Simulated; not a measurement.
Level of theory: DFT PBE, scalar-relativistic, plane waves, PAW. All cells share a 420 eV cutoff and Γ-centred k meshes spaced at most about 0.3 Å⁻¹ (2π included). No spin polarisation.

Temperature and zero-point effects are left out.

Two forms of Ca3SiSe were relaxed alike.

A.

```cif
data_structure
_symmetry_space_group_name_H-M 'P-31m'
_symmetry_Int_Tables_number 162
_cell_length_a 7.7153
_cell_length_b 7.7153
_cell_length_c 12.1507
_cell_angle_alpha 90.000
_cell_angle_beta 90.000
_cell_angle_gamma 120.000
_cell_volume 626.38
loop_
_atom_site_label
_atom_site_type_symbol
_atom_site_symmetry_multiplicity
_atom_site_Wyckoff_symbol
_atom_site_fract_x
_atom_site_fract_y
_atom_site_fract_z
_atom_site_occupancy
Ca1 Ca 6 k 0.34162 0.00000 0.61807 1
Si1 Si 2 d 0.33333 0.66667 0.50000 1
Se1 Se 2 e 0.00000 0.00000 0.70058 1
```

B.

```cif
data_structure
_symmetry_space_group_name_H-M 'Amm2'
_symmetry_Int_Tables_number 38
_cell_length_a 5.4945
_cell_length_b 7.7086
_cell_length_c 8.4965
_cell_angle_alpha 90.000
_cell_angle_beta 90.000
_cell_angle_gamma 90.000
_cell_volume 359.87
loop_
_atom_site_label
_atom_site_type_symbol
_atom_site_symmetry_multiplicity
_atom_site_Wyckoff_symbol
_atom_site_fract_x
_atom_site_fract_y
_atom_site_fract_z
_atom_site_occupancy
Ca1 Ca 4 e 0.50000 0.78192 0.20513 1
Ca2 Ca 2 a 0.00000 0.50000 0.95706 1
Si1 Si 2 b 0.50000 0.50000 0.99543 1
Se1 Se 2 a 0.00000 0.50000 0.61716 1
```

Task: Which form is favoured at zero pressure, and by what margin per atom?

Result: B is lower, by 34 meV/atom. A has space group P-31m (No. 162), 62.6 Å³/atom and a gap of 0.47 eV on its mesh; B has space group Amm2 (No. 38), 36.0 Å³/atom and a gap of 0.09 eV. Counting Se or Si atoms around Ca (for each partner element, those within 1.25 times its shortest distance or 1.15 times the sum of covalent radii, where it is the nearest in units of that sum or under 1.3; a slash parts the counts of unlike sites), A has Ca 3 and B has Ca 3/4. Both come from invented guesses. The lowest form computed isn't among them: it has space group P3m1 (No. 156), 28.5 Å³/atom and lies 225 meV/atom below the best shown.

No dispersion correction is applied, so the spacing and binding between layers, chains or molecules are poorly described (P-31m), and this can change margins and order among such cells. Kohn–Sham gaps at this level usually fall short of measured ones. Cells relaxed within their symmetry can be saddle points. Some candidate types were left out of the draw beforehand, so a known form may be missing.
